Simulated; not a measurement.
Theory: DFT PBE, scalar-relativistic, plane waves, PAW. Settings: cutoff 420 eV, Γ-centred meshes spaced at most about 0.3 Å⁻¹, and about 0.25 Å⁻¹ or finer for metals (2π included), Gaussian smearing. No spin polarisation in the final relaxations.

All energies are static (0 K, no zero-point motion). All come from trial cells, and lower structures may exist.

Question: Which of these relaxed structures of NbSnS4 is the lowest in energy?
A.

```
Nb Sn S
1.0
     4.33952    0.00000    0.00000
     0.00000    4.33952    0.00000
     0.00000    0.00000    6.48120
Nb Sn S
1 1 4
Direct
  0.50000 0.50000 0.50000
  0.00000 0.00000 0.00000
  0.50000 0.00000 0.72534
  0.00000 0.50000 0.27466
  0.50000 0.00000 0.27466
  0.00000 0.50000 0.72534
```

B.

```
Nb Sn S
1.0
     6.42438    0.00000    0.00000
     0.00000    6.42438    0.00000
     0.00000    0.00000    3.80671
Nb Sn S
1 1 4
Cartesian
  0.0000 0.0000 1.9034
  3.2122 3.2122 0.0000
  4.7625 4.7625 1.9034
  1.6619 1.6619 1.9034
  1.6619 4.7625 1.9034
  4.7625 1.6619 1.9034
```

C.

```
Nb Sn S
1.0
     5.31271    0.00000    0.00000
    -2.65636    4.60094    0.00000
     0.00000    0.00000    4.51648
Nb Sn S
1 1 4
Direct
  0.33333 0.66667 0.00000
  0.00000 0.00000 0.00000
  0.66667 0.33333 0.00000
  0.01733 0.50867 0.50000
  0.49133 0.50867 0.50000
  0.49133 0.98267 0.50000
```

D.

```
Nb Sn S
1.0
     2.22805    1.28637    7.50957
    -2.22805    1.28637    7.50957
     0.00000   -2.57273    7.50957
Nb Sn S
1 1 4
Direct
  0.50000 0.50000 0.50000
  0.00000 0.00000 0.00000
  0.39089 0.39089 0.39089
  0.84759 0.84759 0.84759
  0.15241 0.15241 0.15241
  0.60911 0.60911 0.60911
```

Answer: D. It has Nb and Sn ordered on fluorite sites, space group R-3m (No. 166); the next, A, with Nb and Sn ordered on fluorite sites, space group P4/mmm (No. 123), lies 124 meV/atom higher. Counting S atoms around Nb and Sn (those within 1.25 times the shortest such distance or 1.15 times the sum of covalent radii; a plus sign parts nearer from farther groups; the shortest distance is added where it exceeds 1.18 times the sum of covalent radii), the lowest has Nb 8, Sn 6+2 from 2.9 Å and the next has Nb 8, Sn 8.

In R-3m, P4/mmm at 20.3 Å³/atom, P4/mmm at 26.2 Å³/atom, P-6m2 an odd number of electrons in the primitive cell allows no gap without spin; a larger cell or a magnetic state could open one. A magnetic state wasn't ruled out in cells without spin, among them P4/mmm at 20.3 Å³/atom, P4/mmm at 26.2 Å³/atom, P-6m2. Cells relaxed within their symmetry can be saddle points. Some structure types and database cells were kept out of the candidates from the start, so a known form may be missing.

Run times: 4 of the runs behind this (PBE cell relaxation; inputs of 6 atoms) needed 72 s to 4.4 min of wall time each, on one thread of AMD EPYC 7R43 (Zen 3). Launch command: `dft run input.yaml --threads 1 --pin off --max-ram 2560MiB --backend cpu --events-out ev --progress --plain --runs-dir out`. The hosts were shared with other jobs. The program was a development build.
